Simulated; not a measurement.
# MgCl2: a single-point run

Wanted: a converged single-point run for MgCl2, and a check of what comes out. The structure is shown as the input types it. The cell is built on a prototype (fluorite) and needn't be the phase found in nature.

Method: density functional or hybrid calculation with the settings of its input, plane waves (as first typed).

4 further runs of the same task are left out: 2 for a known fault of the program, 2 that didn't finish.

### 1 Starting point

Symmetry: Fm-3m, No. 225, cubic system. Conventional cell: a = 6.333 Å, b = 6.333 Å, c = 6.333 Å, α = 90.00°, β = 90.00°, γ = 90.00°. Mg (site symmetry m-3m) has 8 Cl at 2.74 Å as nearest neighbours. Around Cl (site symmetry -43m) lie 4 Mg at 2.74 Å.

Structure file:

```xyz
3
Lattice="0.0000 3.1664 3.1664 3.1664 0.0000 3.1664 3.1664 3.1664 0.0000" Properties=species:S:1:pos:R:3 pbc="T T T"
Mg    0.0000    0.0000    0.0000
Cl    1.5832    1.5832    1.5832
Cl    4.7496    4.7496    4.7496
```

### 2 Input and run

Input file input.yaml:

```yaml
crystal:
  lattice:
    - [0.0, 3.1663960287, 3.1663960287]
    - [3.1663960287, 0.0, 3.1663960287]
    - [3.1663960287, 3.1663960287, 0.0]
  atoms:
    - { symbol: Mg, position: [0.0, 0.0, 0.0] }
    - { symbol: Cl, position: [0.25, 0.25, 0.25] }
    - { symbol: Cl, position: [0.75, 0.75, 0.75] }
kpoints:
  mp_grid: { grid: [6, 6, 6] }
hamiltonian:
  xc: pbe
scf:
  occupations: { method: fixed }
  n_extra_bands: 4
  convergence: { dr2_threshold: 0.01 }
  max_iter: 61
output:
  forces: true
  stress: true
  eigenvalues: true
```

Command:

```sh
> dft run input.yaml --threads 4 --pin off --max-ram 3686MiB --backend cpu --events-out ev --progress --plain --runs-dir out
```

What happens when this is run?

The run converged and reported no error, with warnings (force scf threshold loose, stress scf threshold loose). Its log warns: «scf.convergence.dr2_threshold = 1e-2 eV is looser than this run's default, which is 1e-7 eV or tighter. The error in the forces grows as the threshold's square root ...»

The threshold asked is loose, but the program put off the close and ended at dr2 = 2.0e-9, so little accuracy was lost here.

To check: delete scf.convergence.dr2_threshold (the default then holds).

Run times: of two timed runs behind this (inputs of 3 atoms), the shorter took 0.43 s of wall time and the longer 0.51 s, on 4 threads of Arm Neoverse V1. Of these: PBE single point, 0.51 s. The hosts were shared, so the times are rough. The program was a development build.
